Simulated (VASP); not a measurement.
Here is a VASP 6.6.1 calculation.

INCAR

```
PREC = Accurate
ENCUT = 520
EDIFF = 1E-6
ISMEAR = -1
SIGMA = 0.02
LREAL = F
LASPH = T
NELM = 150
ALGO = Normal
ISIF = 2
LWAVE = F
LCHARG = F
ISPIN = 2
MAGMOM = 0 0 0
LORBIT = 11
LMAXMIX = 4
LDIPOL = T
IDIPOL = 3
DIPOL = 0.5 0.5 0.287
GGA = PE
NBANDS = 22
```

The input KPOINTS:

```
Automatic mesh
0
Gamma
  6 6 1
```

File POSCAR:

```
HfTe2
1.0
    4.0291920155      0.0000000000      0.0000000000
   -2.0145960078      3.4893826421      0.0000000000
    0.0000000000      0.0000000000     31.3519144792
Hf Te
1 2
Direct
    0.0000000000      0.0000000000      0.2870638093
    0.3333333333      0.6666666667      0.3420470742
    0.6666666667      0.3333333333      0.2320805445
```

Potentials or basis: VASP PAW PBE potentials, release 64 (Hf_pv, Te).

Launch:

```console
$ cat potpaw_PBE.64/Hf_pv/POTCAR potpaw_PBE.64/Te/POTCAR > POTCAR
$ mpirun -np 1 vasp_std > vasp.out
```

Question: What does it give for the band gap on the k mesh?

Answer: None (metal or under the smearing width).

Question: What does it give for the net moment?

Answer: 0.00 μB per cell.

Forces on the atoms (eV/Å):
```
Hf   0.000  0.000  0.000
Te   0.000  0.000  0.224
Te   0.000  0.000 -0.224
```

Spin-orbit coupling is left out, which matters for the levels of Hf, Te.

Time and hardware: the PBE single point behind this (3 atoms in its input) took 9.1 min (wall time) on one MPI rank of Intel Xeon Platinum 8375C (Ice Lake). The host was shared, so the time is rough.
